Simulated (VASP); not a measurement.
# InP (F-43m) in VASP: further runs

The runs below take InP through single point, with LDA.

Everything below comes from runs of VASP 6.6.1. Logs are shortened: lines on timing, memory, paths and dates and some standing lists are left out, and cuts for length are marked.

**What was measured.**

A printed reference work, data compilation reports, for a bulk crystal of InP at 1.6 K: band gap 1.4236 eV (direct).

How close the calculation comes is told below.

## Step 1: The cell of the first run

The structure is cubic, space group F-43m (No. 216). The conventional cell has a = 5.827 Å, b = 5.827 Å, c = 5.827 Å, α = 90.00°, β = 90.00°, γ = 90.00°. Within 3.3 Å of In (site symmetry -43m) lie 4 P at 2.52 Å. Within 3.3 Å of P (site symmetry -43m) lie 4 In at 2.52 Å.

## Step 2: Single point, LDA

Contents of INCAR:

```
SYSTEM = InP
  ALGO = Normal
  EDIFF = 1E-6
  ENCUT = 500
  GGA = CA
  GGA_COMPAT = .FALSE.
  ISIF = 2
  ISMEAR = 0
  LASPH = .TRUE.
  LCHARG = .FALSE.
  LREAL = .FALSE.
  LWAVE = .FALSE.
  NBANDS = 16
  NELM = 120
  PREC = Accurate
  SIGMA = 0.01
```

Contents of KPOINTS:

```
k-points
0
G
  8 8 8
  0 0 0
```

Contents of POSCAR:

```
InP
1.0
    0.0000000000      2.9136593883      2.9136593883
    2.9136593883      0.0000000000      2.9136593883
    2.9136593883      2.9136593883      0.0000000000
In P
1 1
Direct
    0.0000000000      0.0000000000      0.0000000000
    0.7500000000      0.7500000000      0.7500000000
```

Potentials or basis: VASP PAW LDA potentials, release 64 (In_d, P).

Started as:

```
$ cat potpaw_LDA.64/In_d/POTCAR potpaw_LDA.64/P/POTCAR > POTCAR
$ mpirun -np 1 vasp_std > vasp.out
```

OUTCAR:

```text
SYSTEM = InP
   EDIFF = 1E-6
   ENCUT = 500
   GGA = CA
   ISIF = 2
   ISMEAR = 0
   LASPH = .TRUE.
   LREAL = .FALSE.
   NELM = 120
   PREC = Accurate

 ion  position               nearest neighbor table
   1  0.000  0.000  0.000-   2 2.52   2 2.52   2 2.52   2 2.52
   2  0.750  0.750  0.750-   1 2.52   1 2.52   1 2.52   1 2.52

  LATTYP: Found a face centered cubic cell.
 ALAT       =     5.8273187766

  Lattice vectors:

 A1 = (   0.0000000000,   2.9136593883,   2.9136593883)
 A2 = (   2.9136593883,   0.0000000000,   2.9136593883)
 A3 = (   2.9136593883,   2.9136593883,   0.0000000000)

Analysis of symmetry for initial positions (statically):
=====================================================================
 Subroutine PRICEL returns:
 Original cell was already a primitive cell.

 Routine SETGRP: Setting up the symmetry group for a
 face centered cubic supercell.

 Subroutine GETGRP returns: Found 24 space group operations
 (whereof 24 operations were pure point group operations)
 out of a pool of 48 trial point group operations.

The static configuration has the point symmetry T_d .

Analysis of symmetry for dynamics (positions and initial velocities):
=====================================================================
 Subroutine PRICEL returns:
 Original cell was already a primitive cell.

 Routine SETGRP: Setting up the symmetry group for a
 face centered cubic supercell.

 Subroutine GETGRP returns: Found 24 space group operations
 (whereof 24 operations were pure point group operations)
 out of a pool of 48 trial point group operations.

The dynamic configuration has the point symmetry T_d .

 Subroutine INISYM returns: Found 24 space group operations
 (whereof 24 operations are pure point group operations),
 and found     1 'primitive' translations

----------------------------------------------------------------------------------------

                                     Primitive cell

  volume of cell :      49.4705

  direct lattice vectors                    reciprocal lattice vectors
     0.000000000  2.913659388  2.913659388    -0.171605508  0.171605508  0.171605508
     2.913659388  0.000000000  2.913659388     0.171605508 -0.171605508  0.171605508
     2.913659388  2.913659388  0.000000000     0.171605508  0.171605508 -0.171605508

  length of vectors
     4.120536623  4.120536623  4.120536623     0.297229459  0.297229459  0.297229459

  position of ions in fractional coordinates (direct lattice)
     0.000000000  0.000000000  0.000000000
     0.750000000  0.750000000  0.750000000

  ion indices of the primitive-cell ions
   primitive index   ion index
                 1           1
                 2           2

----------------------------------------------------------------------------------------

 KPOINTS: k-points

Automatic generation of k-mesh.
 Grid dimensions read from file:
 generate k-points for:    8    8    8

 Generating k-lattice:

  Cartesian coordinates                     Fractional coordinates (reciprocal lattice)
    -0.021450689  0.021450689  0.021450689     0.125000000  0.000000000  0.000000000
     0.021450689 -0.021450689  0.021450689     0.000000000  0.125000000  0.000000000
     0.021450689  0.021450689 -0.021450689     0.000000000  0.000000000  0.125000000

  Length of vectors
     0.037153682  0.037153682  0.037153682

  Shift w.r.t. Gamma in fractional coordinates (k-lattice)
     0.000000000  0.000000000  0.000000000

 Subroutine IBZKPT returns following result:
 ===========================================

 Found     29 irreducible k-points:

 Following reciprocal coordinates:
            Coordinates               Weight
  0.000000  0.000000  0.000000      1.000000
  0.125000  0.000000  0.000000      8.000000
  0.250000  0.000000  0.000000      8.000000
  0.375000  0.000000  0.000000      8.000000
  0.500000  0.000000  0.000000      4.000000
  0.125000  0.125000  0.000000      6.000000
[... 16 lines left out ...]
  0.500000  0.250000  0.125000     48.000000
 -0.375000  0.250000  0.125000     24.000000
 [... further k-points ...]
   k-points           NKPTS =     29   k-points in BZ     NKDIM =     29   number of bands    NBANDS=     16
   number of dos      NEDOS =    301   number of ions     NIONS =      2
   total plane-waves  NPLWV =  27000
   dimension x,y,z NGX =    30 NGY =   30 NGZ =   30
   dimension x,y,z NGXF=    60 NGYF=   60 NGZF=   60
   ions per type =               1   1
   NGX,Y,Z   is equivalent  to a cutoff of  12.10, 12.10, 12.10 a.u.
   NGXF,Y,Z  is equivalent  to a cutoff of  24.21, 24.21, 24.21 a.u.
 SYSTEM =  InP
   PREC   = accura    normal or accurate (medium, high low for compatibility)
   ISTART =      0    job   : 0-new  1-cont  2-samecut
   ICHARG =      2    charge: 1-file 2-atom 10-const
   ISPIN  =      1    spin polarized calculation?
   LNONCOLLINEAR =      F non collinear calculations
   LSORBIT =      F    spin-orbit coupling
   LASPH  =      T    aspherical Exc in radial PAW
   ENCUT  =  500.0 eV  36.75 Ry    6.06 a.u.   7.51  7.51  7.51*2*pi/ulx,y,z
   NELM   =    120;   NELMIN=  2; NELMDL= -5     # of ELM steps
   EDIFF  = 0.1E-05   stopping-criterion for ELM
   LREAL  =      F    real-space projection
   EDIFFG = 0.1E-04   stopping-criterion for IOM
   NSW    =      0    number of steps for IOM
   IBRION =     -1    ionic relax: 0-MD 1-quasi-New 2-CG
   NFREE  =      0    steps in history (QN), initial steepest desc. (CG)
   ISIF   =      2    stress and relaxation
   ISYM   =      2    0-nonsym 1-usesym 2-fastsym
   POTIM  = 0.5000    time-step for ionic-motion
   TEBEG  =    0.0;   TEEND  =   0.0 temperature during run
   PSTRESS=    0.0 pullay stress
   NELECT =      18.0000    total number of electrons
   NUPDOWN=      -1.0000    fix difference up-down
   EMIN   =  10.00;   EMAX   =-10.00  energy-range for DOS
   EFERMI =   0.00;   METHOD = LEGACY
   ISMEAR =     0;   SIGMA  =   0.01  broadening in eV -4-tet -1-fermi 0-gaus
   EFERMI_NEDOS =   21; number of points for ismear=-14 and -15
   IALGO  =     38    algorithm
   IMIX   =      4    mixing-type and parameters
     AMIX     =   0.40;   BMIX     =  1.00
     AMIX_MAG =   1.60;   BMIX_MAG =  1.00
  volume/ion in A,a.u.               =      24.74       166.92
  Fermi-wavevector in a.u.,A,eV,Ry     =   1.168737  2.208593 18.584834  1.365947
  Thomas-Fermi vector in A             =   2.305220
   LORBIT       =      0    0 simple, 1 ext, 2 COOP (PROOUT), +10 PAW based schemes
   GGA     = CA    functional components
   LHFCALC =     F    Hartree Fock is set to
   AEXX    =    0.0000 exact exchange contribution
   IVDW    =     0    specifies the selected vdW correction
   LEPSILON=     F    determine dielectric tensor
   LRPA    =     F    only Hartree local field effects (RPA)
 non-spin polarized calculation
 Gauss-broadening in eV      SIGMA  =   0.01
  energy-cutoff  :      500.00
  volume of cell :       49.47
 maximum number of plane-waves:      1283
   NGX = 15   NGY = 15   NGZ = 15

 number of electron      18.0000011 magnetization

 Free energy of the ion-electron system (eV)
  ---------------------------------------------------
  ext. energy  EPLUGINS =         0.00000000
  ---------------------------------------------------
  free energy    TOTEN  =        -9.67212388 eV

  energy without entropy =       -9.67212388  energy(sigma->0) =       -9.67212388

 E-fermi :   5.2669     XC(G=0):  -9.6854

 val. band max:        5.2023330318   @ k =   0.0000   0.0000   0.0000
 cond. band min:       5.8063757160   @ k =   0.0000   0.0000   0.0000
 fundamental gap:      0.6040426842
 Fermi energy:         5.2669339361

 k-point     1 :       0.0000    0.0000    0.0000
  band No.  band energies     occupation
      1      -9.0229      2.00000
      2      -9.0229      2.00000
      3      -9.0229      2.00000
      4      -8.8590      2.00000
      5      -8.8590      2.00000
      6      -6.4636      2.00000
[... 8 lines left out ...]
     15      14.6806      0.00000
     16      14.6806      0.00000

 k-point     2 :       0.1250    0.0000    0.0000
  band No.  band energies     occupation
      1      -9.0434      2.00000
      2      -9.0148      2.00000
      3      -9.0148      2.00000
      4      -8.8590      2.00000
      5      -8.8590      2.00000
      6      -6.2786      2.00000
[... 8 lines left out ...]
     15      13.9837      0.00000
     16      14.3673      0.00000

 k-point     3 :       0.2500    0.0000    0.0000
  band No.  band energies     occupation
      1      -9.0898      2.00000
      2      -8.9978      2.00000
      3      -8.9978      2.00000
      4      -8.8564      2.00000
      5      -8.8564      2.00000
      6      -5.7605      2.00000
[... 8 lines left out ...]
     15      13.7449      0.00000
     16      14.1330      0.00000

 k-point     4 :       0.3750    0.0000    0.0000
  band No.  band energies     occupation
      1      -9.1331      2.00000
      2      -8.9850      2.00000
      3      -8.9850      2.00000
      4      -8.8491      2.00000
      5      -8.8491      2.00000
      6      -5.0596      2.00000
[... 8 lines left out ...]
     15      14.6904      0.00000
     16      14.6904      0.00000

 k-point     5 :       0.5000    0.0000    0.0000
  band No.  band energies     occupation
      1      -9.1503      2.00000
      2      -8.9812      2.00000
      3      -8.9812      2.00000
      4      -8.8447      2.00000
      5      -8.8446      2.00000
      6      -4.6520      2.00000
[... 8 lines left out ...]
     15      15.8453      0.00000
     16      15.8453      0.00000

 k-point     6 :       0.1250    0.1250    0.0000
  band No.  band energies     occupation
      1      -9.0581      2.00000
      2      -9.0071      2.00000
      3      -9.0071      2.00000
      4      -8.8658      2.00000
      5      -8.8535      2.00000
      6      -6.2178      2.00000
[... 8 lines left out ...]
     15      14.8075      0.00000
     16      14.8208      0.00000

 k-point     7 :       0.2500    0.1250    0.0000
  band No.  band energies     occupation
      1      -9.0956      2.00000
      2      -8.9925      2.00000
      3      -8.9890      2.00000
      4      -8.8706      2.00000
      5      -8.8481      2.00000
      6      -5.8108      2.00000
[... 8 lines left out ...]
     15      14.6679      0.00000
     16      15.4577      0.00000

 k-point     8 :       0.3750    0.1250    0.0000
  band No.  band energies     occupation
      1      -9.1332      2.00000
      2      -8.9815      2.00000
      3      -8.9744      2.00000
      4      -8.8669      2.00000
      5      -8.8426      2.00000
      6      -5.1560      2.00000
[... 8 lines left out ...]
     15      15.0762      0.00000
     16      15.2709      0.00000

 k-point     9 :       0.5000    0.1250    0.0000
  band No.  band energies     occupation
      1      -9.1536      2.00000
      2      -8.9772      2.00000
      3      -8.9696      2.00000
      4      -8.8563      2.00000
      5      -8.8426      2.00000
      6      -4.5842      2.00000
[... 8 lines left out ...]
     15      15.7426      0.00000
     16      15.8756      0.00000
[... 172 lines left out ...]
 k-point    19 :       0.5000    0.3750    0.0000
  band No.  band energies     occupation
      1      -9.2048      2.00000
      2      -8.9273      2.00000
      3      -8.9190      2.00000
      4      -8.9042      2.00000
      5      -8.8265      2.00000
      6      -4.1111      2.00000
[... 8 lines left out ...]
     15      16.1107      0.00000
     16      17.1861      0.00000

 k-point    20 :      -0.3750    0.3750    0.0000
  band No.  band energies     occupation
      1      -9.1896      2.00000
      2      -8.9448      2.00000
      3      -8.9260      2.00000
      4      -8.8891      2.00000
      5      -8.8373      2.00000
      6      -3.9703      2.00000
[... 8 lines left out ...]
     15      15.0737      0.00000
     16      18.0405      0.00000

 k-point    21 :       0.5000    0.5000    0.0000
  band No.  band energies     occupation
      1      -9.2193      2.00000
      2      -8.9161      2.00000
      3      -8.9103      2.00000
      4      -8.9103      2.00000
      5      -8.8211      2.00000
      6      -3.9618      2.00000
[... 8 lines left out ...]
     15      15.9928      0.00000
     16      16.9999      0.00000

 k-point    22 :       0.3750    0.2500    0.1250
  band No.  band energies     occupation
      1      -9.1298      2.00000
      2      -8.9772      2.00000
      3      -8.9703      2.00000
      4      -8.8762      2.00000
      5      -8.8428      2.00000
      6      -5.3297      2.00000
[... 8 lines left out ...]
     15      15.3776      0.00000
     16      16.7557      0.00000

 k-point    23 :       0.5000    0.2500    0.1250
  band No.  band energies     occupation
      1      -9.1547      2.00000
      2      -8.9718      2.00000
      3      -8.9546      2.00000
      4      -8.8721      2.00000
      5      -8.8425      2.00000
      6      -4.6848      2.00000
[... 8 lines left out ...]
     15      15.9750      0.00000
     16      16.5644      0.00000

 k-point    24 :      -0.3750    0.2500    0.1250
  band No.  band energies     occupation
      1      -9.1638      2.00000
      2      -8.9713      2.00000
      3      -8.9492      2.00000
      4      -8.8657      2.00000
      5      -8.8453      2.00000
      6      -4.3182      2.00000
[... 8 lines left out ...]
     15      15.8169      0.00000
     16      16.5046      0.00000

 [... further k-points ...]

------------------------ aborting loop because EDIFF is reached ----------------------------------------

  FORCE on cell =-STRESS in cart. coord.  units (eV):
  Direction    XX          YY          ZZ          XY          YZ          ZX
  --------------------------------------------------------------------------------------
  -------------------------------------------------------------------------------------
  Total       -0.0015635     -0.0015635     -0.0015635      0.0000000      0.0000000     -0.0000000
  in kB       -0.0506364     -0.0506364     -0.0506364      0.0000000      0.0000000     -0.0000000
  external PRESSURE =      -0.0506364 kB  Pullay stress =       0.0000000 kB

 VOLUME and BASIS-vectors are now :
 -----------------------------------------------------------------------------
  energy-cutoff  :      500.00
  volume of cell :       49.47
      direct lattice vectors                 reciprocal lattice vectors
     0.000000000  2.913659388  2.913659388    -0.171605508  0.171605508  0.171605508
     2.913659388  0.000000000  2.913659388     0.171605508 -0.171605508  0.171605508
     2.913659388  2.913659388  0.000000000     0.171605508  0.171605508 -0.171605508

 POSITION                                       TOTAL-FORCE (eV/Angst)
 -----------------------------------------------------------------------------------
      0.00000      0.00000      0.00000         0.000000      0.000000      0.000000
      4.37049      4.37049      4.37049        -0.000000     -0.000000     -0.000000
 -----------------------------------------------------------------------------------
    total drift:                                0.000000      0.000000      0.000000

  FREE ENERGIE OF THE ION-ELECTRON SYSTEM (eV)
  ---------------------------------------------------
  free  energy   TOTEN  =        -9.6721238754 eV

  energy  without entropy=       -9.6721238754  energy(sigma->0) =       -9.67212388
```

Run time: 22 s. Hardware: 1 thread of Intel Xeon Platinum 8259CL at 2.50GHz (Skylake/Cascade Lake), shared host; peak memory 0.15 GiB.

Results:

* Free energy: -9.6721 eV
* Pressure: 0.0 GPa
* Band gap on the k mesh: 0.60 eV

Caveat: semilocal functionals underestimate gaps, and a narrow one can read as zero; spin-orbit coupling is left out, which moves the levels of the heavy elements.

## Step 3: Single point, LDA

Contents of INCAR:

```
SYSTEM = InP
  PREC = Accurate
  ENCUT = 500
  EDIFF = 1E-6
  ISMEAR = 0
  SIGMA = 0.01
  LREAL = .FALSE.
  LASPH = .TRUE.
  NELM = 120
  ALGO = Normal
  ISIF = 2
  LWAVE = .FALSE.
  LCHARG = .FALSE.
  NBANDS = 16
  GGA_COMPAT = .FALSE.
```

Contents of KPOINTS:

```
regular mesh
0
G
  8 8 8
  0 0 0
```

POSCAR is that of step 2.

Potentials or basis: VASP PAW LDA potentials, release 64 (In_d, P).

Started as:

```
$ cat potpaw_LDA.64/In_d/POTCAR potpaw_LDA.64/P/POTCAR > POTCAR
$ mpirun -np 1 vasp_std > vasp.out
```

Wall time 27 s (1 thread of Intel Xeon Platinum 8259CL at 2.50GHz (Skylake/Cascade Lake), shared host); peak memory 0.15 GiB.

It converged, with:

```
Free energy            : -9.6721 eV
Pressure               : 0.0 GPa
Band gap on the k mesh : 0.60 eV
```

Levels at points of the mesh, in eV from the valence-band top:
```csv
k point,band 7,band 8,band 9,band 10,band 11,band 12
"(0.00, 0.00, 0.00)",0.00,0.00,0.00,0.60,3.96,3.96
"(0.50, 0.00, 0.00)",-5.92,-1.02,-1.02,1.37,4.70,4.70
"(0.50, 0.50, 0.00)",-5.94,-2.42,-2.42,1.57,2.12,9.10
```

Caveat: semilocal functionals underestimate gaps, and a narrow one can read as zero; spin-orbit coupling is left out, which moves the levels of the heavy elements.

## Step 4: Single point, LDA

Contents of INCAR:

```
  ALGO = Normal
  EDIFF = 1E-6
  ENCUT = 500
  GGA_COMPAT = F
  ISIF = 2
  ISMEAR = 0
  LASPH = T
  LCHARG = F
  LREAL = F
  LWAVE = F
  NBANDS = 16
  NELM = 120
  PREC = Accurate
  SIGMA = 0.01
```

Contents of KPOINTS:

```
k-points
0
Gamma
  8 8 8
```

POSCAR is that of step 3.

Started as:

```
$ cat potpaw_LDA.64/In_d/POTCAR potpaw_LDA.64/P/POTCAR > POTCAR
$ mpirun -np 1 vasp_std > vasp.out
```

Wall time 22 s (1 thread of Intel Xeon Platinum 8259CL at 2.50GHz (Skylake/Cascade Lake), shared host); peak memory 0.15 GiB.

Results (log left out):

* Free energy: -9.6721 eV
* Pressure: 0.0 GPa
* Band gap on the k mesh: 0.60 eV

Levels at points of the mesh, in eV from the valence-band top:
```
           k point  band 6  band 7  band 8  band 9  band 10  band 11  band 12  band 13
(0.00, 0.00, 0.00)  -11.67    0.00    0.00    0.00     0.60     3.96     3.96     3.96
(0.50, 0.00, 0.00)   -9.85   -5.92   -1.02   -1.02     1.37     4.70     4.70     6.93
(0.50, 0.50, 0.00)   -9.16   -5.94   -2.42   -2.42     1.57     2.12     9.10     9.55
```

Caveat: semilocal functionals underestimate gaps, and a narrow one can read as zero; spin-orbit coupling is left out, which moves the levels of the heavy elements.

(Part 1 of 2 ends here.)
